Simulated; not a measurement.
The calculation used DFT PBE, scalar-relativistic, plane waves, PAW. Settings: cutoff 420 eV, Γ-centred meshes spaced at most about 0.3 Å⁻¹, and about 0.25 Å⁻¹ or finer for metals (2π included), Gaussian smearing. No spin polarisation.

These are static total energies at zero pressure.

Problem. Order these relaxed structures of ZnCd2O3 by energy, lowest first, with the energy over the lowest of them.
A.

```
CELL_PARAMETERS angstrom
3.48343 0.00000 0.00000
-1.74172 3.01674 0.00000
0.00000 0.00000 8.72212
ATOMIC_POSITIONS crystal
Zn 0.00000 0.00000 0.33459
Cd 0.33333 0.66667 0.01422
Cd 0.66667 0.33333 0.66007
O 0.66667 0.33333 0.91230
O 0.00000 0.00000 0.55969
O 0.33333 0.66667 0.26913
```

B.

```
CELL_PARAMETERS angstrom
3.25862 0.00000 0.00000
-1.62931 2.82205 0.00000
0.00000 0.00000 8.06699
ATOMIC_POSITIONS crystal
Zn 0.00000 0.00000 0.00000
Cd 0.33333 0.66667 0.67626
Cd 0.66667 0.33333 0.32374
O 0.66667 0.33333 0.85570
O 0.00000 0.00000 0.50000
O 0.33333 0.66667 0.14430
```

C.

```
CELL_PARAMETERS angstrom
-1.65408 1.65408 6.87332
1.65408 -1.65408 6.87332
1.65408 1.65408 -6.87332
ATOMIC_POSITIONS crystal
Zn 0.00000 0.00000 0.00000
Cd 0.66420 0.66420 0.00000
Cd 0.33580 0.33580 0.00000
O 0.15620 0.15620 0.00000
O 0.84380 0.84380 0.00000
O 0.50000 0.50000 0.00000
```

Solution. A (0 meV/atom), B (31 meV/atom), C (55 meV/atom). Forms: A P3m1; B P-3m1; C I4/mmm. Counting O atoms around Cd and Zn (those within 1.25 times the shortest such distance or 1.15 times the sum of covalent radii, 1.27 where that leaves under three): A has Zn 4, Cd 4; B has Zn 6, Cd 6; C has Zn 6, Cd 6. All come from invented guesses. The lowest form computed isn't among them: it has Zn and Cd ordered on zinc blende sites, space group I-4m2 (No. 119), 15.2 Å³/atom and lies 22 meV/atom below the best shown.

For metals, differences of a few meV/atom aren't resolved. Cells relaxed within their symmetry can be saddle points. Some structure types and database cells were kept out of the candidates from the start, so a known form may be missing.
